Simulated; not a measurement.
# LaSe (CsCl type): a single-point run

Aim: a sound single-point run of LaSe (CsCl type). The structure is shown as the input types it.

Computed with an electronic-structure code (DFT, PBEsol, all-electron LAPW, scalar-relativistic, unless a step's input says otherwise).

### 1 The starting structure

The structure is cubic, space group Pm-3m (No. 221). The conventional cell has a = 3.165 Å, b = 3.165 Å, c = 3.165 Å, α = 90.00°, β = 90.00°, γ = 90.00°. Around La (site symmetry m-3m) lie 8 Se at 2.74 Å. Around Se (site symmetry m-3m) lie 8 La at 2.74 Å.

Coordinates:

```cif
data_structure
_symmetry_space_group_name_H-M 'Pm-3m'
_symmetry_Int_Tables_number 221
_cell_length_a 3.1646
_cell_length_b 3.1646
_cell_length_c 3.1646
_cell_angle_alpha 90.000
_cell_angle_beta 90.000
_cell_angle_gamma 90.000
_cell_volume 31.69
loop_
_atom_site_label
_atom_site_type_symbol
_atom_site_symmetry_multiplicity
_atom_site_Wyckoff_symbol
_atom_site_fract_x
_atom_site_fract_y
_atom_site_fract_z
_atom_site_occupancy
La1 La 1 a 0.00000 0.00000 0.00000 1
Se1 Se 1 b 0.50000 0.50000 0.50000 1
```

### 2 Running it

input.yaml

```yaml
crystal:
  lattice:
    - [3.1645773535, 0.0, 0.0]
    - [0.0, 3.1645773535, 0.0]
    - [0.0, 0.0, 3.1645773535]
  atoms:
    - { symbol: La, position: [0.0, 0.0, 0.0] }
    - { symbol: Se, position: [0.5, 0.5, 0.5] }
kpoints:
  mp_grid: { grid: [1, 1, 1] }
scf:
  occupations: { method: fermi_dirac, width: 0.1 }
  max_iter: 75
hamiltonian:
  xc: pbesol
  pseudopotentials: { kind: all_electron, lapw: { basis_error: 0.001 } }
output:
  forces: true
  stress: true
  eigenvalues: true
  populations: true
```

The run is started by

```console
> dft run input.yaml --threads 1 --pin off --max-ram 2048MiB --backend cpu --events-out ev --progress --plain --runs-dir out
```

What happens when this is run?

The run converged and reported no error. It gives a pressure of 111 GPa, which is large; a structure far from rest gives such values too, whatever the setting.

In the input, kpoints.mp_grid.grid is [1, 1, 1]. One k-point can't sample the Brillouin zone of so small a cell.

To check: set kpoints.mp_grid.grid to [11, 11, 11].

Timing: of two timed runs behind this (inputs of 2 atoms), the shorter took 2 s of wall time and the longer 17 s, on one thread of Arm Neoverse V1. The hosts were shared, so the times are rough. The program was a development build.
